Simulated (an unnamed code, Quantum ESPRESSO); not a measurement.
# Gate doping of H-SiC-F chair, 1 layer, part 2 of 7

How rigid are the bands of H-SiC-F chair, 1 layer under field-effect doping?

Quantum ESPRESSO 7.5; plane-wave DFT, PBE, GBRV ultrasoft pseudopotentials; geometry by the unnamed code with PAW datasets.

So far: Starting point; Relaxation with the unnamed code.

**3. Self-consistent run: neutral sheet, no gate**

The neutral sheet is the reference for densities and bands.

Level of this step: plane-wave DFT, PBE, GBRV ultrasoft pseudopotentials (Quantum ESPRESSO 7.5).

File g0.in:

```
&control
  prefix = 'g0'
  outdir = './out'
  pseudo_dir = './pseudo'
  calculation = 'scf'
  tprnfor = .true.
  tefield = .true.
  dipfield = .true.
/
&system
  ibrav = 0
  nat = 4
  ntyp = 4
  ecutwfc = 40
  ecutrho = 200
  occupations = 'smearing'
  smearing = 'fd'
  degauss = 0.004
  edir = 3
  emaxpos = 0.216586
  eopreg = 0.01
  eamp = 0.0
  nbnd = 14
/
&electrons
  conv_thr = 1e-07
  mixing_beta = 0.4
  electron_maxstep = 120
  mixing_mode = 'local-TF'
/
ATOMIC_SPECIES
  F   18.9984  f_pbe_v1.4.uspp.F.UPF
  C   12.0110  c_pbe_v1.2.uspp.F.UPF
  Si  28.0850  si_pbe_v1.uspp.F.UPF
  H   1.0080  h_pbe_v1.4.uspp.F.UPF
CELL_PARAMETERS angstrom
  3.15849095513818 0.00000000000000 0.00000000000000
  -1.57924547756909 2.73533340477304 0.00000000000000
  0.00000000000000 0.00000000000000 25.37333333330000
ATOMIC_POSITIONS crystal
  F   0.666666666667 0.333333333333 0.430566675287
  C   0.666666666667 0.333333333333 0.486838501504
  Si  0.333333333333 0.666666666667 0.509982429031
  H   0.333333333333 0.666666666667 0.569065363178
K_POINTS automatic
  12 12 1 0 0 0
```

The run is started by

```sh
$ OMP_NUM_THREADS=1 mpirun -n 2 pw.x -nk 2 -in g0.in > g0.out
```

The program printed:

```text
Program PWSCF v.7.5 starts
[citation notice left out]

     Parallel version (MPI & OpenMP), running on       2 processor cores
     Number of MPI processes:                 2
     Threads/MPI process:                     1

     MPI processes distributed on     1 nodes
[...]
Current dimensions of program PWSCF are:
     Max number of different atomic species (ntypx) = 10
     Max number of k-points (npk) =  40000
     Max angular momentum in pseudopotentials (lmaxx) =  4
     Presently no symmetry can be used with electric field

     K-points division:     npool     =       2
     Subspace diagonalization in iterative solution of the eigenvalue problem:
     a serial algorithm will be used

     G-vector sticks info
     --------------------
     sticks:   dense  smooth     PW     G-vecs:    dense   smooth      PW
     Sum         499     385    127                70913    50341    9875

     Using Slab Decomposition

     bravais-lattice index     =            0
     lattice parameter (alat)  =       5.9687  a.u.
     unit-cell volume          =    1479.3265 (a.u.)^3
     number of atoms/cell      =            4
     number of atomic types    =            4
     number of electrons       =        16.00
     number of Kohn-Sham states=           14
     kinetic-energy cutoff     =      40.0000  Ry
     charge density cutoff     =     200.0000  Ry
     scf convergence threshold =      1.0E-07
     mixing beta               =       0.4000
     number of iterations used =            8  local-TF  mixing
     Exchange-correlation=  SLA  PW   PBX  PBC
                           (   1   4   3   4   0   0   0)

     celldm(1)=   5.968683  celldm(2)=   0.000000  celldm(3)=   0.000000
     celldm(4)=   0.000000  celldm(5)=   0.000000  celldm(6)=   0.000000

     crystal axes: (cart. coord. in units of alat)
               a(1) = (   1.000000   0.000000   0.000000 )
               a(2) = (  -0.500000   0.866025   0.000000 )
               a(3) = (   0.000000   0.000000   8.033372 )

     reciprocal axes: (cart. coord. in units 2 pi/alat)
               b(1) = (  1.000000  0.577350 -0.000000 )
               b(2) = (  0.000000  1.154701  0.000000 )
               b(3) = (  0.000000 -0.000000  0.124481 )

     PseudoPot. # 1 for F  read from file:
     ./pseudo/f_pbe_v1.4.uspp.F.UPF
     Pseudo is Ultrasoft, Zval =  7.0
     Generated by new atomic code, or converted to UPF format
     Using radial grid of  799 points,  4 beta functions with:
                l(1) =   0
                l(2) =   0
                l(3) =   1
                l(4) =   1
     Q(r) pseudized with  8 coefficients,  rinner =    0.950   0.950   0.950

     PseudoPot. # 2 for C  read from file:
     ./pseudo/c_pbe_v1.2.uspp.F.UPF
     Pseudo is Ultrasoft + core correction, Zval =  4.0
     Generated by new atomic code, or converted to UPF format
     Using radial grid of  721 points,  4 beta functions with:
                l(1) =   0
                l(2) =   0
                l(3) =   1
                l(4) =   1
     Q(r) pseudized with  8 coefficients,  rinner =    1.100   1.100   1.100

     PseudoPot. # 3 for Si read from file:
     ./pseudo/si_pbe_v1.uspp.F.UPF
     Pseudo is Ultrasoft + core correction, Zval =  4.0
     Generated by new atomic code, or converted to UPF format
     Using radial grid of  899 points,  6 beta functions with:
                l(1) =   0
                l(2) =   0
                l(3) =   1
                l(4) =   1
                l(5) =   2
                l(6) =   2
     Q(r) pseudized with  8 coefficients,  rinner =    0.900   0.900   0.900
                                                       0.900   0.900

     PseudoPot. # 4 for H  read from file:
     ./pseudo/h_pbe_v1.4.uspp.F.UPF
     Pseudo is Ultrasoft, Zval =  1.0
     Generated by new atomic code, or converted to UPF format
     Using radial grid of  615 points,  2 beta functions with:
                l(1) =   0
                l(2) =   0
     Q(r) pseudized with  8 coefficients,  rinner =    0.700

     atomic species   valence    mass     pseudopotential
     F                 7.00    18.99840     F ( 1.00)
     C                 4.00    12.01100     C ( 1.00)
     Si                4.00    28.08500     Si( 1.00)
     H                 1.00     1.00800     H ( 1.00)

     No symmetry found

   Cartesian axes

     site n.     atom                  positions (alat units)
         1        F      tau(   1) = (   0.5000000   0.2886751   3.4589023  )
         2        C      tau(   2) = (   0.5000000   0.2886751   3.9109549  )
         3        Si     tau(   3) = (  -0.0000000   0.5773503   4.0968787  )
         4        H      tau(   4) = (  -0.0000000   0.5773503   4.5715139  )

     number of k points=    74  Fermi-Dirac smearing, width (Ry)=  0.0040
                       cart. coord. in units 2pi/alat
        k(    1) = (   0.0000000   0.0000000   0.0000000), wk =   0.0138889
        k(    2) = (   0.0000000   0.0962250   0.0000000), wk =   0.0277778
        k(    3) = (   0.0000000   0.1924501   0.0000000), wk =   0.0277778
        k(    4) = (   0.0000000   0.2886751   0.0000000), wk =   0.0277778
        k(    5) = (   0.0000000   0.3849002   0.0000000), wk =   0.0277778
        k(    6) = (   0.0000000   0.4811252   0.0000000), wk =   0.0277778
        k(    7) = (   0.0000000  -0.5773503   0.0000000), wk =   0.0138889
        k(    8) = (   0.0833333   0.0481125   0.0000000), wk =   0.0277778
        k(    9) = (   0.0833333   0.1443376   0.0000000), wk =   0.0277778
        k(   10) = (   0.0833333   0.2405626   0.0000000), wk =   0.0277778
[...]
k(   74) = (  -0.5000000  -0.8660254   0.0000000), wk =   0.0138889

     Dense  grid:    70913 G-vectors     FFT dimensions: (  27,  27, 216)

     Smooth grid:    50341 G-vectors     FFT dimensions: (  25,  25, 200)

     Initial potential from superposition of free atoms

     starting charge      15.9993, renormalised to      16.0000

     negative rho (up, down):  7.236E-04 0.000E+00

     Adding external electric field

     Computed dipole along edir(3) :
        Dipole                0.0013 Ry au,          0.0032 Debye
        Dipole field          0.0000 Ry au,

        Potential amp.       -0.0010 Ry
        Total length         47.4692 bohr

     Starting wfcs are   13 randomized atomic wfcs +    1 random wfcs

[...]
iteration #  6     ecut=    40.00 Ry     beta= 0.40
[...]
negative rho (up, down):  1.754E-03 0.000E+00

[...]
Dipole                0.0277 Ry au,          0.0703 Debye
[...]
total energy              =     -70.82279078 Ry
     estimated scf accuracy    <       0.00169701 Ry

     iteration #  7     ecut=    40.00 Ry     beta= 0.40
[...]
negative rho (up, down):  1.701E-03 0.000E+00

[...]
Dipole                0.0916 Ry au,          0.2329 Debye
[...]
total energy              =     -70.82247695 Ry
     estimated scf accuracy    <       0.00102422 Ry

     iteration #  8     ecut=    40.00 Ry     beta= 0.40
[...]
negative rho (up, down):  1.616E-03 0.000E+00

[...]
Dipole                0.1274 Ry au,          0.3237 Debye
[...]
total energy              =     -70.82235308 Ry
     estimated scf accuracy    <       0.00051333 Ry

     iteration #  9     ecut=    40.00 Ry     beta= 0.40
[...]
negative rho (up, down):  2.089E-03 0.000E+00

[...]
Dipole                0.1545 Ry au,          0.3928 Debye
[...]
total energy              =     -70.82229785 Ry
     estimated scf accuracy    <       0.00031681 Ry

     iteration # 10     ecut=    40.00 Ry     beta= 0.40
[...]
negative rho (up, down):  2.661E-03 0.000E+00

[...]
Dipole                0.1750 Ry au,          0.4447 Debye
[...]
total energy              =     -70.82229730 Ry
     estimated scf accuracy    <       0.00013744 Ry

     iteration # 11     ecut=    40.00 Ry     beta= 0.40
[...]
negative rho (up, down):  1.884E-03 0.000E+00

[...]
Dipole                0.2008 Ry au,          0.5103 Debye
[...]
total energy              =     -70.82224901 Ry
     estimated scf accuracy    <       0.00009323 Ry

     iteration # 12     ecut=    40.00 Ry     beta= 0.40
[...]
negative rho (up, down):  1.908E-03 0.000E+00

[...]
Dipole                0.2053 Ry au,          0.5219 Debye
[...]
total energy              =     -70.82225382 Ry
     estimated scf accuracy    <       0.00003853 Ry

     iteration # 13     ecut=    40.00 Ry     beta= 0.40
[...]
negative rho (up, down):  9.670E-04 0.000E+00

[...]
Dipole                0.2182 Ry au,          0.5545 Debye
[...]
total energy              =     -70.82225121 Ry
     estimated scf accuracy    <       0.00001844 Ry

     iteration # 14     ecut=    40.00 Ry     beta= 0.40
[...]
negative rho (up, down):  8.444E-04 0.000E+00

[...]
Dipole                0.2194 Ry au,          0.5577 Debye
[...]
total energy              =     -70.82225220 Ry
     estimated scf accuracy    <       0.00000260 Ry

     iteration # 15     ecut=    40.00 Ry     beta= 0.40
[...]
negative rho (up, down):  7.646E-04 0.000E+00

[...]
Dipole                0.2191 Ry au,          0.5569 Debye
[...]
total energy              =     -70.82225247 Ry
     estimated scf accuracy    <       0.00000112 Ry

     iteration # 16     ecut=    40.00 Ry     beta= 0.40
[...]
negative rho (up, down):  7.737E-04 0.000E+00

[...]
Dipole                0.2190 Ry au,          0.5567 Debye
[...]
total energy              =     -70.82225258 Ry
     estimated scf accuracy    <       0.00000013 Ry

     iteration # 17     ecut=    40.00 Ry     beta= 0.40
[...]
negative rho (up, down):  8.038E-04 0.000E+00

[...]
Dipole                0.2194 Ry au,          0.5577 Debye
[...]
End of self-consistent calculation

          k = 0.0000 0.0000 0.0000 (  6217 PWs)   bands (ev):

   -27.9945 -17.0125 -11.3864  -8.0841  -8.0841  -7.9655  -3.8170  -3.8170
    -1.1261   0.6778   1.1203   1.5794   2.2606   2.9433

          k = 0.0000 0.0962 0.0000 (  6239 PWs)   bands (ev):

   -27.9826 -16.9166 -11.3534  -8.2940  -8.1213  -7.8809  -4.2383  -3.9293
    -0.8692   0.8319   1.2610   1.7222   2.3997   2.8598

          k = 0.0000 0.1925 0.0000 (  6275 PWs)   bands (ev):

   -27.9501 -16.6331 -11.2725  -8.7304  -8.2228  -7.8183  -5.0745  -4.1988
    -0.4116   1.1267   1.6600   2.0615   2.4114   2.8568

          k = 0.0000 0.2887 0.0000 (  6292 PWs)   bands (ev):

   -27.9054 -16.1777 -11.2168  -9.3097  -8.3608  -7.8567  -5.7890  -4.5025
    -0.1489   1.2699   2.1428   2.3797   2.8186   3.4574

          k = 0.0000 0.3849 0.0000 (  6292 PWs)   bands (ev):

   -27.8602 -15.5890 -11.3791  -9.8106  -8.4978  -8.0606  -6.1125  -4.7547
    -0.2541   1.2446   2.2212   3.3044   3.6889   4.2917

          k = 0.0000 0.4811 0.0000 (  6288 PWs)   bands (ev):

   -27.8268 -14.9749 -11.8757  -9.9829  -8.5971  -8.3078  -6.1464  -4.9153
    -0.3882   0.6753   2.9056   4.5294   4.8340   5.2605

[...]
the Fermi energy is    -2.4455 ev

!    total energy              =     -70.82225253 Ry
     estimated scf accuracy    <       0.00000008 Ry
     smearing contrib. (-TS)   =      -0.00000000 Ry
     internal energy E=F+TS    =     -70.82225253 Ry

     The total energy is F=E-TS. E is the sum of the following terms:
     one-electron contribution =    -623.00068711 Ry
     hartree contribution      =     314.83255702 Ry
     xc contribution           =     -17.95245952 Ry
     ewald contribution        =     255.29792812 Ry
     electric field correction =       0.00040896 Ry

     convergence has been achieved in  17 iterations

     negative rho (up, down):  8.038E-04 0.000E+00

     Forces acting on atoms (cartesian axes, Ry/au):

     atom    1 type  1   force =     0.00000000    0.00000002   -0.00745619
     atom    2 type  2   force =     0.00000002    0.00000003    0.00738474
     atom    3 type  3   force =    -0.00000002   -0.00000004   -0.00045458
     atom    4 type  4   force =    -0.00000000   -0.00000002    0.00052603

     Total force =     0.010517     Total SCF correction =     0.000574

[...]
=------------------------------------------------------------------------------=
   JOB DONE.
=------------------------------------------------------------------------------=
[key lines of the parts left out:]
Dipole field          0.0019 Ry au,
```

Hardware: 2 MPI ranks of Arm Neoverse V2, shared host.

Read from the output:

- free energy: -963.5858 eV
- Fermi energy: -2.446 eV
- dipole along the normal: 0.1161 e·Å
- valence top, on the run's zero: -3.817 eV
- conduction bottom, on the run's zero: -1.126 eV
- gap by band count: 2.691 eV

The run needed 17 iterations to bring the estimated error under 1e-07 Ry.

**4. Valence density**

plot_num = 0 writes the valence density.

File g0.rho.in:

```
&inputpp
  prefix = 'g0'
  outdir = './out'
  filplot = 'g0.rho.dat'
  plot_num = 0
/
```

The run is started by

```sh
$ OMP_NUM_THREADS=1 mpirun -n 2 pp.x -in g0.rho.in > g0.rho.out
```

The program printed:

```text
[banner, memory and clock lines left out]
Program POST-PROC v.7.5 starts

          URL

     ./out/g0.save/

     IMPORTANT: XC functional enforced from input :
     Exchange-correlation= PBE
                           (   1   4   3   4   0   0   0)
     Any further DFT definition will be discarded
     Please, verify this is what you really want

     negative rho (up, down):  8.038E-04 0.000E+00

     Adding external electric field

     Computed dipole along edir(3) :
        Dipole                0.2194 Ry au,          0.5577 Debye
        Dipole field          0.0019 Ry au,

        Potential amp.       -0.1770 Ry
        Total length         47.4692 bohr

     Calling punch_plot, plot_num =   0
     Writing data to file  g0.rho.dat
     Message from routine chdens:
     namelist plot not found or invalid, exiting
```

This step gave:

- electrons by integration: 16.00 e

Mean over planes. The valence density, planar mean by z:

```tsv
z (Å)	valence density, planar mean (e/Å³)
8	7.7e-6
9	5.3e-4
10	0.0415
11	1.01
12	0.375
13	0.397
14	0.172
15	0.0423
16	0.00178
17	7.1e-5
```

Valence density in the ca plane at fractional y = 0.333, with atoms of F and C within 0.2 Å of it. It is the smooth field of the valence electrons, not physical close to the nuclei.

Values in units of 1e0 e/Å³, 5 rows by 16 columns, each cell a mean:
```
0.0 0.0 0.0 0.0 0.3 1.7 0.9 0.6 0.1 0.0 0.0 0.0 0.0 0.0 0.0 0.0
0.0 0.0 0.0 0.0 1.1 8.0 1.4 0.8 0.0 0.0 0.0 0.0 0.0 0.0 0.0 0.0
0.0 0.0 0.0 0.0 0.3 1.7 0.9 0.6 0.1 0.0 0.0 0.0 0.0 0.0 0.0 0.0
0.0 0.0 0.0 0.0 0.0 0.1 0.2 0.3 0.1 0.0 0.0 0.0 0.0 0.0 0.0 0.0
0.0 0.0 0.0 0.0 0.0 0.1 0.2 0.3 0.1 0.0 0.0 0.0 0.0 0.0 0.0 0.0
```
Columns run along c (16.0 Å, from fractional 0.22 to 0.85 of the cell), rows up along a (3.2 Å). Atoms in or near the plane, at fractional coordinates: F at (0.43, 0.67), C at (0.49, 0.67).

**5. Electrostatic potential**

The neutral sheet's potential is written as the reference.

File g0.pot.in:

```
&inputpp
  prefix = 'g0'
  outdir = './out'
  filplot = 'g0.pot.dat'
  plot_num = 11
/
```

The run is started by

```sh
$ OMP_NUM_THREADS=1 mpirun -n 2 pp.x -in g0.pot.in > g0.pot.out
```

(Part 2 of 7 ends here.)

[Logs are printed without paths, hosts, clocks, repeated set-up lines and the standing remarks that a program may print on its own settings, such as how far it seeks lower states.]

[Hosts, paths, dates, database ids (printed as entryN), source tags and the programs' standing remarks are cut or masked in the printed files.]

[Maps of the electrostatic potential energy from the unnamed code leave out the sawtooth potential of an applied field or a dipole correction, so their vacuum need not be flat; planar profiles and work functions include it.]
